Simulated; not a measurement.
# Hf-Sc-Hf stack of (111) layers: electron–phonon coupling and resistivity

Wanted: the electron–phonon coupling λ, α²F(ω) and the phonon-limited resistivity of Hf-Sc-Hf stack of (111) layers, on meshes from cheap to dear.

Program: an electronic-structure code. Level of theory: DFT PBE, scalar-relativistic, plane waves, PAW; PAW set soft_1. Results are calculated unless marked as measured.

## 1. The starting structure

The cell holds 3 atoms: 2 Hf and 1 Sc. Cell: a = 3.283 Å, b = 3.283 Å, c = 16.362 Å, α = 90.0°, β = 90.0°, γ = 120.0°. Vacuum lies along c.

## 2. Relaxation

The structure is brought to rest under this functional.

input.yaml reads:

```yaml
crystal:
  lattice:
    - [3.28344, 0.0, 0.0]
    - [-1.64172, 2.84354, 0.0]
    - [0.0, 0.0, 16.36184]
  atoms:
    - { symbol: Hf, position: [0.0, 0.0, 0.33614806] }
    - { symbol: Sc, position: [0.33333333, 0.66666667, 0.5] }
    - { symbol: Hf, position: [0.66666667, 0.33333333, 0.66385194] }
  periodic: [true, true, false]
kpoints:
  mp_grid: { grid: [12, 12, 1] }
hamiltonian:
  xc: pbe
  pseudopotentials: { kind: paw, paw: { folder: soft_1 } }
scf:
  occupations: { method: gaussian, width: 0.1 }
output:
  forces: true
  stress: true
  eigenvalues: true
relax:
  adjacent_minimum: "off"
  f_tol: 0.005
  max_steps: 80
  cell: { stress_2d_tol: 0.02 }
```

The run is started by

```console
$ dft run input.yaml --threads 4 --pin off --max-ram 12288MiB --backend cpu --events-out ev --progress --plain --runs-dir out
```

Numbers of over 12 decimals in the logs are rounded to 6 here.

The log of the run:

```text
Warning: crystal.periodic: the lattice vector that does not repeat stood 0.000° off the slab's normal, 16.362 Å along it as the deck builds it. The run solves the slab on a vector along the normal, 34.524 Å long, with every atom where it was (on the deck's vector they left 11.00 Å outside them, and the widest stretch free of ions among them is 2.68 Å). A fractional position that the run reports is one of the run's ce [...]
crystal.periodic: the lattice vector that does not repeat stood 0.000° off the slab's normal, 16.362 Å along it as the deck builds it. The run solves the slab on a vector along the normal, 34.524 Å long, with every atom where it was (on the deck's vector they left 11.00 Å outside them, and the widest stretch free of ions among them is 2.68 Å). A fractional position that the run reports is one of the run's cell, which [...]
Engine: dft, aarch64-unknown-linux-gnu
Pseudopotentials: kind: paw
Pseudopotential: Hf, paw, valence charge 26, recommended cutoff 420 eV (normal), soft_1/Hf.paw
Pseudopotential: Sc, paw, valence charge 11, recommended cutoff 420 eV (normal), soft_1/Sc.paw
Functional definition: PBE
  parameter kappa = 0.804
  parameter beta = 0.066725
  exchange = pbe_x(kappa = kappa, mu = beta*pi^2/3)
  correlation = pbe_c(beta = beta)
Crystal: 3 atoms, lattice volume = 322.334 Å³
Basis set: ecut = 420 eV, 6403 PW (Γ), exchange–correlation on 48×48×480 points (8 copies of the dense FFT grid, shifted against one another)
Bands: 38, of which v1, the nominal top of the filled ones, is band 32 counted from 1 (31 counted from 0)
Symmetry: 12 space group operations
Space group: P-3m1 (ITA 164), of the structure as read, at distance tolerance 6.9e-5 Å
k-points: 19 of 144
Non-local potential: Hf, projectors of the file, l = 0: 3, l = 1: 2, l = 2: 2, l = 3: 3
Non-local potential: Sc, projectors of the file, l = 0: 3, l = 1: 2, l = 2: 3, l = 3: 1
PAW form: soft (Blöchl's): semilocal exchange-correlation on the pseudo side does not see the compensation charge
PAW one-centre angular grid: Hf, 590 points (default); XC on 64 Gauss nodes
PAW one-centre angular grid: Sc, 590 points (default); XC on 64 Gauss nodes
Initial density: superposition of atomic densities (neutral atoms: chi_scale 0, normalization atom)
Initial wavefunctions: pseudopotential atomic-orbital guess
Functional: x = pbe(κ = 0.804, μ = 0.219515), c = pbe(β = 0.066725)
SCF iter   1: F=—  HF=-33579.865858 eV  |F-HF|=—  |Δ(HF+E_count)|=         —  Δρ=2.87e-2  dr2=3.39e1  ethr=3.10e-3  ⟨swp⟩=10.4  Hψ=3833  notcnv=0
preconditioner: auto → LDOS  [metal: Δε(μ)=0.100 eV  Ē_g=9.967 eV  σ=0.100 eV  W_gap=0.44  n_scr=22 (ndim 8)  ℏωp=12.9 eV  f_vac=0.708  D(μ)=6.18/eV (n_scr^D=20)  β→1.0]
SCF iter   2: F=—  HF=-33577.833070 eV  |F-HF|=—  |Δ(HF+E_count)|=    2.03e0  Δρ=1.64e-2  dr2=4.40e0  ethr=3.10e-3  ⟨swp⟩=4.2  Hψ=1785  notcnv=0  defer=21
SCF iter   3: F=—  HF=-33577.741952 eV  |F-HF|=—  |Δ(HF+E_count)|=   9.11e-2  Δρ=6.47e-3  dr2=1.60e0  ethr=3.10e-3  ⟨swp⟩=4.3  Hψ=1578  notcnv=0  defer=21
SCF iter   4: F=—  HF=-33577.642429 eV  |F-HF|=—  |Δ(HF+E_count)|=   9.95e-2  Δρ=1.78e-3  dr2=1.11e-1  ethr=2.54e-3  ⟨swp⟩=3.1  Hψ=1286  notcnv=0  defer=15
SCF iter   5: F=—  HF=-33577.641969 eV  |F-HF|=—  |Δ(HF+E_count)|=   4.61e-4  Δρ=6.62e-4  dr2=2.04e-3  ethr=1.75e-4  ⟨swp⟩=2.9  Hψ=1243  notcnv=0  defer=15
SCF iter   6: F=—  HF=-33577.642305 eV  |F-HF|=—  |Δ(HF+E_count)|=   3.37e-4  Δρ=4.03e-4  dr2=1.22e-3  ethr=3.23e-6  ⟨swp⟩=3.2  Hψ=1591  notcnv=0  defer=15
SCF iter   7: F=—  HF=-33577.642286 eV  |F-HF|=—  |Δ(HF+E_count)|=   1.88e-5  Δρ=1.47e-4  dr2=3.50e-4  ethr=1.93e-6  ⟨swp⟩=2.8  Hψ=1322  notcnv=0  defer=15
SCF iter   8: F=—  HF=-33577.642254 eV  |F-HF|=—  |Δ(HF+E_count)|=   3.22e-5  Δρ=1.08e-4  dr2=1.20e-4  ethr=5.55e-7  ⟨swp⟩=2.7  Hψ=1485  notcnv=0  defer=15
SCF iter   9: F=—  HF=-33577.642229 eV  |F-HF|=—  |Δ(HF+E_count)|=   2.50e-5  Δρ=3.05e-5  dr2=3.46e-6  ethr=1.90e-7  ⟨swp⟩=2.9  Hψ=1501  notcnv=0  defer=15
SCF iter  10: F=—  HF=-33577.642159 eV  |F-HF|=—  |Δ(HF+E_count)|=   7.02e-5  Δρ=1.03e-5  dr2=7.60e-7  ethr=5.49e-9  ⟨swp⟩=3.3  Hψ=1775  notcnv=0  defer=15
iter 11 did not close the SCF: its close was put off until two iterations running show no level that it waits for move by more than its bar (scf_convergence_deferred on its scf_iter line)
SCF iter  11: F=-33577.642160 eV  HF=-33577.642160 eV  |F-HF|=3.35e-8  |Δ(HF+E_count)|=   6.88e-7  Δρ=3.20e-6  dr2=9.84e-8  ethr=1.59e-10  ⟨swp⟩=15.7  Hψ=6271  notcnv=0
iter 12 did not close the SCF: its close was put off until two iterations running show no level that it waits for move by more than its bar (scf_convergence_deferred on its scf_iter line)
SCF iter  12: F=-33577.642160 eV  HF=-33577.642160 eV  |F-HF|=6.48e-10  |Δ(HF+E_count)|=   3.36e-8  Δρ=7.66e-7  dr2=8.95e-9  ethr=1.56e-10  ⟨swp⟩=4.2  Hψ=3227  notcnv=0
SCF iter  13: F=-33577.642160 eV  HF=-33577.642160 eV  |F-HF|=3.42e-10  |Δ(HF+E_count)|=   6.13e-9  Δρ=1.99e-7  dr2=4.92e-10  ethr=1.42e-11  ⟨swp⟩=4.1  Hψ=2650  notcnv=0
SCF 1 converged in 13 iterations: F = -33577.642160 eV  dr2 = 4.92e-10
  greatest PAW one-centre occupation: 0.999 electrons in one spin orbital (limit 2), on the Hf atom at site 2 (counted from 0), in its partial waves of l = 0
relax step   1: F+E_penalty+E_count = -33577.64215985 eV  Δ(F+E_penalty+E_count) = +0.000e0 eV  max|allowed force component| = 4.683e-1 eV/Å  Δτ_max = 0.0000 Å  P = -9.254 N/m  Ω = 322.334 Å³  fix = [c, alpha, beta]  reactions: c +0.000 N/m  (13 SCF iters, dr2 threshold 1.00e-7 eV, accepted)
Crystal: 3 atoms, lattice volume = 291.677 Å³
Basis set: ecut = 420 eV, 5659 PW (Γ), exchange–correlation on 48×48×480 points (8 copies of the dense FFT grid, shifted against one another)
Initial density: handed on by an earlier stage of this run
Initial wavefunctions: those handed on with the density
SCF iter   1: F=—  HF=-33578.174958 eV  |F-HF|=—  |Δ(HF+E_count)|=         —  Δρ=1.11e-2  dr2=4.14e0  ethr=3.10e-3  ⟨swp⟩=13.6  Hψ=4062  notcnv=0
preconditioner: auto → LDOS  [metal: Δε(μ)=0.059 eV  Ē_g=17.035 eV  σ=0.100 eV  W_gap=0.32  n_scr=22 (ndim 8)  ℏωp=16.4 eV  f_vac=0.723  D(μ)=6.35/eV (n_scr^D=20)  β→1.0]
SCF iter   2: F=—  HF=-33577.998798 eV  |F-HF|=—  |Δ(HF+E_count)|=   1.76e-1  Δρ=4.96e-3  dr2=2.47e-1  ethr=3.10e-3  ⟨swp⟩=3.3  Hψ=1072  notcnv=0  defer=18
SCF iter   3: F=—  HF=-33577.993176 eV  |F-HF|=—  |Δ(HF+E_count)|=   5.62e-3  Δρ=2.06e-3  dr2=7.84e-2  ethr=3.92e-4  ⟨swp⟩=4.3  Hψ=1751  notcnv=0  defer=18
[...]
iter 10 did not close the SCF: its close was put off until two iterations running show no level that it waits for move by more than its bar (scf_convergence_deferred on its scf_iter line)
SCF iter  10: F=-33578.010772 eV  HF=-33578.010772 eV  |F-HF|=4.94e-8  |Δ(HF+E_count)|=   3.94e-7  Δρ=1.87e-6  dr2=1.49e-8  ethr=4.76e-10  ⟨swp⟩=17.3  Hψ=4968  notcnv=0
iter 11 did not close the SCF: its close was put off until two iterations running show no level that it waits for move by more than its bar (scf_convergence_deferred on its scf_iter line)
SCF iter  11: F=-33578.010772 eV  HF=-33578.010772 eV  |F-HF|=9.14e-9  |Δ(HF+E_count)|=   5.28e-8  Δρ=1.22e-6  dr2=1.79e-8  ethr=2.37e-11  ⟨swp⟩=3.3  Hψ=3048  notcnv=0
SCF iter  12: F=-33578.010772 eV  HF=-33578.010772 eV  |F-HF|=2.30e-9  |Δ(HF+E_count)|=   3.14e-9  Δρ=2.16e-7  dr2=1.76e-10  ethr=2.37e-11  ⟨swp⟩=3.8  Hψ=3278  notcnv=0
SCF 3 converged in 12 iterations: F = -33578.010772 eV  dr2 = 1.76e-10
relax step   3: F+E_penalty+E_count = -33578.01077204 eV  Δ(F+E_penalty+E_count) = -2.128e-2 eV  max|allowed force component| = 5.835e-2 eV/Å  Δτ_max = 0.0747 Å  P = -0.462 N/m  Ω = 288.264 Å³  energy of the carried Pulay correction = +1.341e-3 eV  fix = [c, alpha, beta]  reactions: c -0.000 N/m  (12 SCF iters, dr2 threshold 3.00e-7 eV, accepted)
[...]
relax step   4: F+E_penalty+E_count = -33578.01439725 eV  Δ(F+E_penalty+E_count) = -3.625e-3 eV  max|allowed force component| = 4.650e-3 eV/Å  Δτ_max = 0.0411 Å  P = +0.170 N/m  Ω = 284.651 Å³  energy of the carried Pulay correction = +1.492e-3 eV  fix = [c, alpha, beta]  reactions: c +0.000 N/m  (12 SCF iters, dr2 threshold 2.26e-7 eV, accepted)
[...]
relax step   5: F+E_penalty+E_count = -33578.01448210 eV  Δ(F+E_penalty+E_count) = -8.484e-5 eV  max|allowed force component| = 1.257e-3 eV/Å  Δτ_max = 0.0049 Å  P = -0.020 N/m  Ω = 285.405 Å³  energy of the carried Pulay correction = +1.461e-3 eV  fix = [c, alpha, beta]  reactions: c -0.000 N/m  (7 SCF iters, dr2 threshold 3.05e-8 eV, accepted)
[...]
relax step   6: F+E_penalty+E_count = -33578.01448887 eV  Δ(F+E_penalty+E_count) = -6.774e-6 eV  max|allowed force component| = 4.381e-5 eV/Å  Δτ_max = 0.0009 Å  P = -0.000 N/m  Ω = 285.312 Å³  energy of the carried Pulay correction = +1.464e-3 eV  fix = [c, alpha, beta]  reactions: c -0.000 N/m  (8 SCF iters, dr2 threshold 4.44e-10 eV, accepted)
Initial wavefunctions: pseudopotential atomic-orbital guess (no wavefunctions were taken with the density)
iter 1 solved again at ethr=8.27e-7 eV; its pass at ethr=3.10e-3 eV (dr2=5.21e-4 eV) is discarded
SCF iter   1: F=—  HF=-33578.013212 eV  |F-HF|=—  |Δ(HF+E_count)|=         —  Δρ=4.95e-5  dr2=8.58e-7  ethr=8.27e-7  ⟨swp⟩=5.3  Hψ=6524  notcnv=0
eigensolver tolerance schedule: the retry pair's looser diagonalisation over-reported the residual by 606.04 of it (diagonalisation noise at 0.19 of the residual, at the tolerance the schedule requests for it); recorded, not acted on — ethr = c·dr2/N_el stays at c = 1.0e-1
preconditioner: auto → LDOS  [metal: Δε(μ)=0.011 eV  Ē_g=17.003 eV  σ=0.100 eV  W_gap=0.06  n_scr=22 (ndim 8)  ℏωp=16.6 eV  f_vac=0.714  D(μ)=8.46/eV (n_scr^D=24)  β→1.0]
SCF iter   2: F=—  HF=-33578.013273 eV  |F-HF|=—  |Δ(HF+E_count)|=   6.11e-5  Δρ=6.16e-5  dr2=8.91e-6  ethr=1.36e-9  ⟨swp⟩=5.2  Hψ=2647  notcnv=0
SCF iter   3: F=—  HF=-33578.013259 eV  |F-HF|=—  |Δ(HF+E_count)|=   1.39e-5  Δρ=1.76e-5  dr2=9.83e-7  ethr=1.36e-9  ⟨swp⟩=3.6  Hψ=1966  notcnv=0
SCF iter   4: F=—  HF=-33578.013258 eV  |F-HF|=—  |Δ(HF+E_count)|=   3.76e-7  Δρ=1.98e-6  dr2=3.14e-8  ethr=1.36e-9  ⟨swp⟩=2.9  Hψ=1570  notcnv=0
SCF iter   5: F=—  HF=-33578.013258 eV  |F-HF|=—  |Δ(HF+E_count)|=   1.17e-8  Δρ=6.18e-7  dr2=7.60e-10  ethr=4.99e-11  ⟨swp⟩=3.3  Hψ=1607  notcnv=0
SCF iter   6: F=—  HF=-33578.013258 eV  |F-HF|=—  |Δ(HF+E_count)|=   7.19e-9  Δρ=2.75e-7  dr2=6.83e-10  ethr=1.21e-12  ⟨swp⟩=3.7  Hψ=1841  notcnv=0
SCF iter   7: F=—  HF=-33578.013258 eV  |F-HF|=—  |Δ(HF+E_count)|=   1.64e-9  Δρ=9.27e-8  dr2=6.86e-11  ethr=1.08e-12  ⟨swp⟩=2.8  Hψ=1216  notcnv=0
SCF iter   8: F=—  HF=-33578.013258 eV  |F-HF|=—  |Δ(HF+E_count)|=  6.77e-10  Δρ=4.53e-8  dr2=3.23e-11  ethr=1.00e-12  ⟨swp⟩=1.8  Hψ=774  notcnv=0
SCF iter   9: F=—  HF=-33578.013258 eV  |F-HF|=—  |Δ(HF+E_count)|=  2.18e-11  Δρ=1.60e-8  dr2=4.32e-12  ethr=1.00e-12  ⟨swp⟩=1.8  Hψ=844  notcnv=0
SCF iter  10: F=-33578.013258 eV  HF=-33578.013258 eV  |F-HF|=1.96e-10  |Δ(HF+E_count)|=  3.64e-11  Δρ=3.15e-9  dr2=3.91e-14  ethr=1.00e-12  ⟨swp⟩=12.1  Hψ=4854  notcnv=0
SCF 7 converged in 10 iterations: F = -33578.013258 eV  dr2 = 3.91e-14
relax step   7: F+E_penalty+E_count = -33578.01325835 eV  Δ(F+E_penalty+E_count) = +1.231e-3 eV  max|allowed force component| = 1.113e-4 eV/Å  Δτ_max = 0.0000 Å  P = -0.011 N/m  Ω = 285.312 Å³  fix = [c, alpha, beta]  reactions: c -0.000 N/m  stress off target by 1.10e-2 N/m on what of the cell is left free  SCF on the basis re-selected at this cell (its energy is not comparable with the rows above)  (10 SCF iters)
basis re-selected at this cell: Δ(F+E_penalty+E_count) = +1.231e-3 eV, ΔP = -0.011 N/m vs the last step (what re-selecting the basis moved, of the pressure what is left beyond the Pulay correction that the steps carried, after the strain that the cell walked since its last selection, with what the two solves' SCF thresholds leave and, on support functions, any second-order correction that the steps lacked; it is no m [...]
SCF converged after 10 iterations
Free energy (F): -33578.013258 eV
Harris-Foulkes:  -33578.013258 eV  (|F-HF|=1.96e-10)
Internal energy: -33577.970949 eV  (E = F + TS)
E sigma→0 (E₀):  -33577.992104 eV
Entropy (-TS):   -0.042309 eV (-14.103 meV/atom)
Fermi energy:    -4.344868 eV
--- Per-component energies (eV) ---
  E_band       = -1504.367938
  E_kinetic    = 1026.815809
  E_local      = -269426.590327  (includes V_loc(G=0)·N_el)
  E_nonlocal   = 256.495784
  E_hartree    = 133768.700353
  E_xc         = -617.696023
  E_vxc        = -613.276067  (∫ρ·V_xc dr)
  E_paw        = -16381.560382  (= ΣΔE_a)
  E_vpaw       = -285.213988  (= ΣTr[D̂ρ^β])
  E_aug_tail   = 0.000207  (compensation charges beyond the density's cutoff)
  E_ewald      = 117795.863630
  E_smearing   = -0.042309  (= −TS)
  E_closure    = -0.000000  (closes the sum)
  Σ components = -33578.013258   (vs F -33578.013258, Δ=0.00e0)
--- Forces (eV/Å), atoms counted from 1 ---
  atom   1  Hf    -0.00000000    -0.00000000    -0.00011126
  atom   2  Sc     0.00000000     0.00000000     0.00000000
  atom   3  Hf     0.00000000     0.00000000     0.00011126
  max |Σ_I F_I| component: 9.25e-18 eV/Å
--- 2D stress c σ (N/m, compression-positive) ---
       -0.010984       0.000000      -0.000000
       -0.000000      -0.010984      -0.000000
       -0.000000      -0.000000      -0.000000
  P = ½ c Tr σ = -0.0110 N/m
--- Band table (eV; the first three rows and the last of 19) ---
  k-point 0: bands = [... 28 lower, -7.5269, -4.4591, -4.3549, -4.0827, -3.2806, -2.8422, -2.8422, -2.6749, ... 2 higher]
  k-point 1: bands = [... 28 lower, -7.3434, -4.4172, -4.3328, -4.1890, -3.3306, -3.0836, -2.8464, -2.6456, ... 2 higher]
  k-point 2: bands = [... 28 lower, -6.8468, -4.5883, -4.3540, -4.2529, -3.6707, -3.5850, -2.9796, -2.6547, ... 2 higher]
  k-point 18: bands = [... 28 lower, -5.2496, -4.6726, -4.6726, -4.3726, -4.0887, -4.0887, -4.0124, -3.8577, ... 2 higher]
--- Relaxed structure (6 steps of the walk, 6 accepted, 1 SCFs on fresh bases) ---
  F+E_penalty+E_count = -33578.01325835 eV   max|allowed force component| = 1.113e-4 eV/Å   (the final SCF, on the basis selected at the relaxed cell)
  cell:  # Å, volume = 285.3121 Å³
    - [3.089131, 0.0, 0]
    - [-1.544565, 2.675266, 0]
    - [0, 0, 34.523677]
  atoms:
    - { symbol: Hf, position: [0, 0, 0.161006] }
    - { symbol: Sc, position: [0.333333, 0.666667, 0.236965] }
    - { symbol: Hf, position: [0.666667, 0.333333, 0.312925] }
```

It took 27 s on 4 threads of Arm Neoverse V2, shared host; peak memory 0.78 GiB.

Step by step:

| step | energy less that of the first step (eV) | largest force component (eV/Å) | volume (Å³) |
| --- | --- | --- | --- |
| 1 | 0.0000 | 0.4683 | 322.33 |
| 2 | -0.3473 | 0.1984 | 291.68 |
| 3 | -0.3686 | 0.0584 | 288.26 |
| 4 | -0.3722 | 0.0046 | 284.65 |
| 5 | -0.3723 | 0.0013 | 285.40 |
| 6 | -0.3723 | 0.0000 | 285.31 |
| 7* | -0.3711 | 0.0001 | 285.31 |

Relaxation steps marked * repeat the geometry before them on a plane-wave basis chosen anew for their cell, so energy and pressure can jump there.

The run keeps the 12 symmetry operations that it works with, so distortions that break them were not tested.

```csv
cell as run,before,after,change
a (Å),3.283,3.089,-5.9 %
b (Å),3.283,3.089,-5.9 %
```

The atoms that moved most (Å, along periodic axes as changes of fractional coordinates times the final cell, across vacuum about the mean position):

| atom | dx | dy | dz | length |
| --- | --- | --- | --- | --- |
| Hf3 | 0.000 | 0.000 | -0.059 | 0.059 |
| Hf1 | 0.000 | 0.000 | 0.059 | 0.059 |

The relaxed structure:

```xyz
3
Lattice="3.0891 0.0000 0.0000 -1.5446 2.6753 0.0000 0.0000 0.0000 34.5237" Properties=species:S:1:pos:R:3
Hf    0.0000    0.0000    5.5585
Sc    0.0000    1.7835    8.1809
Hf    1.5446    0.8918   10.8033
```

Numbers from this step:

```yaml
metallic_on_mesh: yes
gap_on_the_k_mesh: 0 eV
```

The relaxation ends with a largest force component of 1.1e-4 eV/Å.

## 3. Relaxing tightly for phonons

Phonons are second derivatives about the minimum, so the remaining forces must be small: the thresholds are tightened.

input.yaml, the sections that differ from step 2:

```yaml
crystal:
  lattice:
    - [3.0891307046, 0.0, 0.0]
    - [-1.5445653523, 2.6752656658, 0.0]
    - [0.0, 0.0, 34.5236769039]
  atoms:
    - { symbol: Hf, position: [0.0, 0.0, 0.1610057826] }
    - { symbol: Sc, position: [0.3333333333, 0.6666666667, 0.2369654896] }
    - { symbol: Hf, position: [0.6666666667, 0.3333333333, 0.3129251965] }
  periodic: [true, true, false]
scf:
  occupations: { method: methfessel_paxton, width: 0.2 }
relax:
  adjacent_minimum: "off"
  f_tol: 0.001
  max_steps: 60
  cell: { stress_2d_tol: 0.002 }
# kpoints, hamiltonian, output: as in step 2
```

The log of the run:

```text
[the first part of the log is left out]
  E_vxc        = -613.330114  (∫ρ·V_xc dr)
  E_paw        = -16381.548476  (= ΣΔE_a)
  E_vpaw       = -285.197245  (= ΣTr[D̂ρ^β])
  E_aug_tail   = 0.000207  (compensation charges beyond the density's cutoff)
  E_ewald      = 117943.731541
  E_smearing   = -0.020268  (= −TS)
  E_closure    = -0.000000  (closes the sum)
  Σ components = -33578.002252   (vs F -33578.002252, Δ=0.00e0)
--- Forces (eV/Å), atoms counted from 1 ---
  atom   1  Hf     0.00000000     0.00000000    -0.00006552
[...]
0.000000      -0.001467       0.000000
        0.000000       0.000000       0.000000
  P = ½ c Tr σ = -0.0015 N/m
--- Band table (eV; the first three rows and the last of 19) ---
[...]
--- Relaxed structure (4 steps of the walk, 4 accepted, 1 SCFs on fresh bases) ---
[...]
cell:  # Å, volume = 285.0594 Å³
    - [3.087762, 0.0, 0.0]
    - [-1.543881, 2.674080, 0.0]
    - [0.0, 0.0, 34.5236769039]
  atoms:
    - { symbol: Hf, position: [0, 0, 0.161057] }
    - { symbol: Sc, position: [0.333333, 0.666667, 0.236965] }
    - { symbol: Hf, position: [0.666667, 0.333333, 0.312874] }
```

It took 18 s on 4 threads; peak memory 0.76 GiB.

Little changed from the start: no atom moved by 0.005 Å and no cell edge by 0.1 %.

[end of part 1 of 4]

[Logs are printed without paths, hosts, clocks, repeated set-up lines and the standing remarks that a program may print on its own settings, such as how far it seeks lower states.]

[Hosts, paths, dates, database ids (printed as entryN), source tags and the programs' standing remarks are cut or masked in the printed files.]
